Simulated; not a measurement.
Input

```yaml
crystal:
  lattice:
    - [-2.7457255233, 2.745878791, 1.2206274554]
    - [2.745878791, -2.7457255233, 1.2206274554]
    - [1.5927380726, 1.5927380726, -1.2203467453]
  atoms:
    - { symbol: Ni, position: [0.9999760328, 2.39672e-05, 0.0], spin: -0.642, spin_axis: [0, 0, 1] }
    - { symbol: Ni, position: [0.7500239672, 0.2499760328, 0.5], spin: -0.642, spin_axis: [0, 0, 1] }
hamiltonian:
  xc: pbe
  pseudopotentials:
    kind: paw_fr
    paw:
      Ni: "pseudopotentials/Ni.paw"
basis:
  ecutwfc: 420
  fft_grid_basis: typed
kpoints:
  mp_grid: { grid: [15, 15, 14], shift: [0, 0, 0] }
magnetization:
  noncollinear: true
  spin_orbit: true
scf:
  occupations: { method: fermi_dirac, width: 0.05 }
output:
  write_density: true
  write_potential: true
  elf: true
  volumetric_format: npy
```

and its output:

```
Engine: dft, x86_64-unknown-linux-gnu
Pseudopotentials: kind: paw_fr
Pseudopotential: Ni, paw_fr, valence charge 18, recommended cutoff 420 eV (normal) 
Functional definition: PBE
  parameter kappa = 0.804
  parameter beta = 0.06672455060314922
  exchange = pbe_x(kappa = kappa, mu = beta*pi^2/3)
  correlation = pbe_c(beta = beta)
Crystal: 2 atoms, lattice volume = 21.354 Å³
Basis set: ecut = 420 eV, 427 PW (Γ)
Bands: 44, of which v1, the nominal top of the filled ones, is band 36 counted from 1 (35 counted from 0)
Symmetry: 2 space group operations + 2 with time reversal
Magnetic group: BNS 15.89 (UNI 96), of the structure as read, at distance tolerance 2.8e-5 Å
k-points: 848 of 3150 (time reversal used)
Projection manifold: j_resolved (fully-relativistic pseudo-atomic orbitals)
Non-local potential: Ni, projectors of the file, l = 0: 3, l = 1: 4, l = 2: 6, l = 3: 2
PAW form: soft (Blöchl's): semilocal exchange-correlation on the pseudo side does not see the compensation charge
PAW one-centre angular grid: Ni, 590 points (default); XC on 64 Gauss nodes
Initial density: superposition of atomic densities (chi_scale 0.1, normalization cell)
Starting moments: Σ|m| = 1.284 μB on 2 of 2 sites
Initial wavefunctions: pseudopotential atomic-orbital guess
Functional: x = pbe(κ = 0.804, μ = 0.2195149727645171), c = pbe(β = 0.06672455060314922)
iter 1 solved again at ethr=4.23e-4 eV; its pass at ethr=3.10e-3 eV (dr2=1.52e-1 eV) is discarded
SCF iter   1: F=—  HF=-11679.780934 eV  |F-HF|=—  |Δ(HF+E_count)|=         —  Δρ=3.96e-2  dr2=1.41e-1  dr2_m=2.60e-2  ethr=4.23e-4  |M|=1.16e0 ∫|m|=1.20e0 μB  |m|>n=0.0e0 m-floor=0.0e0 τ_xc=3.4e-16 mc-row=0.0e0  β_m=1.00  ⟨swp⟩=1.6  Hψ=224587  notcnv=0
SCF iter   2: F=—  HF=-11679.783643 eV  |F-HF|=—  |Δ(HF+E_count)|=   2.71e-3  Δρ=2.06e-2  dr2=3.65e-2  dr2_m=4.62e-3  ethr=3.91e-4  |M|=1.16e0 ∫|m|=1.27e0 μB  |m|>n=0.0e0 m-floor=0.0e0 τ_xc=4.1e-5 mc-row=0.0e0  β_m=1.00  ⟨swp⟩=2.7  Hψ=59103  notcnv=0  defer=13
SCF iter   3: F=—  HF=-11679.784070 eV  |F-HF|=—  |Δ(HF+E_count)|=   4.28e-4  Δρ=1.03e-2  dr2=1.24e-2  dr2_m=8.91e-4  ethr=1.01e-4  |M|=1.17e0 ∫|m|=1.29e0 μB  |m|>n=0.0e0 m-floor=0.0e0 τ_xc=7.9e-5 mc-row=0.0e0  β_m=1.00  ⟨swp⟩=3.1  Hψ=68067  notcnv=0  defer=517
SCF iter   4: F=—  HF=-11679.786008 eV  |F-HF|=—  |Δ(HF+E_count)|=   1.94e-3  Δρ=3.00e-3  dr2=8.38e-4  dr2_m=3.99e-4  ethr=3.45e-5  |M|=1.18e0 ∫|m|=1.31e0 μB  |m|>n=0.0e0 m-floor=0.0e0 τ_xc=1.1e-4 mc-row=0.0e0  β_m=1.00  ⟨swp⟩=2.2  Hψ=57752  notcnv=0  defer=521
SCF iter   5: F=—  HF=-11679.788965 eV  |F-HF|=—  |Δ(HF+E_count)|=   2.96e-3  Δρ=2.66e-3  dr2=6.59e-5  dr2_m=3.48e-4  ethr=2.33e-6  |M|=1.19e0 ∫|m|=1.33e0 μB  |m|>n=0.0e0 m-floor=0.0e0 τ_xc=1.3e-4 mc-row=0.0e0  β_m=1.00  ⟨swp⟩=2.0  Hψ=71116  notcnv=0  defer=522
SCF iter   6: F=—  HF=-11679.791443 eV  |F-HF|=—  |Δ(HF+E_count)|=   2.48e-3  Δρ=1.80e-3  dr2=1.21e-4  dr2_m=1.59e-4  ethr=1.83e-7  |M|=1.20e0 ∫|m|=1.34e0 μB  |m|>n=0.0e0 m-floor=0.0e0 τ_xc=1.5e-4 mc-row=0.0e0  β_m=1.00  ⟨swp⟩=2.0  Hψ=67824  notcnv=0  defer=522
...
SCF iter  12: F=—  HF=-11679.796223 eV  |F-HF|=—  |Δ(HF+E_count)|=   3.35e-5  Δρ=7.96e-4  dr2=7.24e-5  dr2_m=7.97e-6  ethr=1.22e-8  |M|=1.23e0 ∫|m|=1.39e0 μB  |m|>n=0.0e0 m-floor=0.0e0 τ_xc=2.2e-4 mc-row=0.0e0  β_m=0.79  ⟨swp⟩=2.2  Hψ=68403  notcnv=0  defer=522
SCF iter  13: F=—  HF=-11679.796215 eV  |F-HF|=—  |Δ(HF+E_count)|=   8.53e-6  Δρ=1.62e-4  dr2=2.96e-6  dr2_m=3.94e-7  ethr=1.22e-8  |M|=1.23e0 ∫|m|=1.39e0 μB  |m|>n=0.0e0 m-floor=0.0e0 τ_xc=2.2e-4 mc-row=0.0e0  β_m=0.73  ⟨swp⟩=2.0  Hψ=66142  notcnv=0  defer=522
SCF iter  14: F=—  HF=-11679.796214 eV  |F-HF|=—  |Δ(HF+E_count)|=   3.04e-7  Δρ=1.84e-5  dr2=3.71e-8  dr2_m=6.88e-9  ethr=2.78e-10  |M|=1.23e0 ∫|m|=1.39e0 μB  |m|>n=0.0e0 m-floor=0.0e0 τ_xc=2.3e-4 mc-row=0.0e0  β_m=0.74  ⟨swp⟩=5.0  Hψ=144502  notcnv=0
SCF iter  15: F=-11679.796214 eV  HF=-11679.796214 eV  |F-HF|=3.84e-10  |Δ(HF+E_count)|=   1.86e-9  Δρ=2.80e-6  dr2=7.32e-10  dr2_m=3.12e-10  ethr=1.03e-10  |M|=1.23e0 ∫|m|=1.39e0 μB  |m|>n=0.0e0 m-floor=0.0e0 τ_xc=2.2e-4 mc-row=0.0e0  ⟨swp⟩=3.1  Hψ=89151  notcnv=0
SCF 1 converged in 15 iterations: F = -11679.796214 eV  dr2 = 7.32e-10
SCF converged after 15 iterations
Magnetization: |M| = 1.2349 μB,  M = (+0.0001, +0.0001, -1.2349) μB
Absolute magnetization: 1.3902 μB (∫|m|, with the PAW one-centre terms)
  site 0: m = (+0.0000, +0.0000, -0.6534) μB, |m| = 0.6534 μB  (R = 0.96 Å)
  site 1: m = (+0.0000, +0.0000, -0.6534) μB, |m| = 0.6534 μB  (R = 0.96 Å)
Free energy (F): -11679.796214 eV
Harris-Foulkes:  -11679.796214 eV  (|F-HF|=3.84e-10)
Internal energy: -11679.766012 eV  (E = F + TS)
E sigma→0 (E₀):  -11679.781113 eV
Entropy (-TS):   -0.030202 eV (-15.101 meV/atom)
Fermi energy:    18.627521 eV
--- Per-component energies (eV) ---
  E_band       = -553.825834
  E_kinetic    = 565.795921
  E_local      = -6836.912810  (includes V_loc(G=0)·N_el)
  E_nonlocal   = 1271.472960
  E_hartree    = 2857.880640
  E_xc         = -170.032424
  E_vxc        = -219.287788  (∫ρ·V_xc dr)
  E_paw        = -3260.055181  (= ΣΔE_a)
  E_vpaw       = -1050.653708  (= ΣTr[D̂ρ^β])
  E_aug_tail   = 0.000981  (compensation charges beyond the density's cutoff)
  E_ewald      = -6107.916100
  E_smearing   = -0.030202  (= −TS)
  E_closure    = -0.000000  (closes the sum)
  Σ components = -11679.796214   (vs F -11679.796214, Δ=0.00e0)
--- Band table (eV; the first three rows and the last of 848) ---
  k-point 0: bands = ["-85.0427", "-84.9869", "-84.2294", "-84.1722", "-46.7509", "-46.5884", "-46.3921", "-46.2871", "-44.8049", "-44.6006", "-44.3309", "-44.2063", "-43.9999", "-43.9765", "-43.9621", "-43.7887", "9.3457", "9.3707", "13.7361", "14.1777", "15.8543", "15.9549", "16.1947", "16.5464", "16.5626", "16.7009", "16.7658", "16.8484", "16.9166", "17.3487", "17.3663", "17.4259", "17.4671", "17.5418", "18.0189", "18.0386", "18.1579", "18.8073", "18.8404", "18.9206", "25.2680", "25.6725", "38.3152", "38.3363"]
  k-point 1: bands = ["-85.0413", "-84.9869", "-84.2279", "-84.1721", "-46.7507", "-46.5925", "-46.3925", "-46.2902", "-44.8054", "-44.6062", "-44.3299", "-44.2097", "-44.0015", "-43.9810", "-43.9621", "-43.7941", "9.5084", "9.5332", "13.8338", "14.2816", "15.8179", "15.8864", "16.1514", "16.4897", "16.5263", "16.7306", "16.8037", "16.8639", "16.8767", "17.3834", "17.4128", "17.4321", "17.4865", "17.4952", "17.5625", "17.9560", "18.0321", "18.0969", "19.6590", "19.9596", "25.3007", "25.6979", "36.6074", "36.6453"]
  k-point 2: bands = ["-85.0371", "-84.9869", "-84.2237", "-84.1721", "-46.7499", "-46.6046", "-46.3933", "-46.2991", "-44.8065", "-44.6222", "-44.3271", "-44.2196", "-44.0062", "-43.9915", "-43.9637", "-43.8096", "9.9881", "10.0120", "14.1063", "14.5731", "15.7034", "15.7047", "16.0311", "16.3002", "16.3970", "16.6352", "16.7158", "16.9310", "16.9558", "17.0103", "17.1103", "17.4482", "17.5289", "17.6036", "17.6433", "17.6454", "18.0538", "18.1454", "20.9103", "21.2191", "25.4093", "25.7842", "33.6438", "33.7367"]
  k-point 847: bands = ["-84.9999", "-84.9999", "-84.1854", "-84.1854", "-46.7151", "-46.7151", "-46.3779", "-46.3779", "-44.7604", "-44.7604", "-44.3166", "-44.3166", "-44.0148", "-44.0148", "-43.9359", "-43.9359", "13.6690", "13.6690", "14.0717", "14.0717", "15.0954", "15.0954", "15.7409", "15.7409", "17.2144", "17.2144", "17.7892", "17.7892", "17.9987", "17.9987", "18.0933", "18.0933", "18.5808", "18.5808", "18.7312", "18.7312", "18.8397", "18.8397", "19.0930", "19.0930", "25.2102", "25.2102", "25.5848", "25.5848"]
```

Launched by

```sh
dft run input.yaml --threads 2 --pin off --max-ram 6144MiB --backend cpu --events-out ev --progress --plain --runs-dir out
```

On 2 threads of Intel(R) Xeon(R) Platinum 8259CL CPU @ 2.50GHz (Skylake/Cascade Lake) (shared host) this took about 270 s of wall time and 520 s of CPU time.
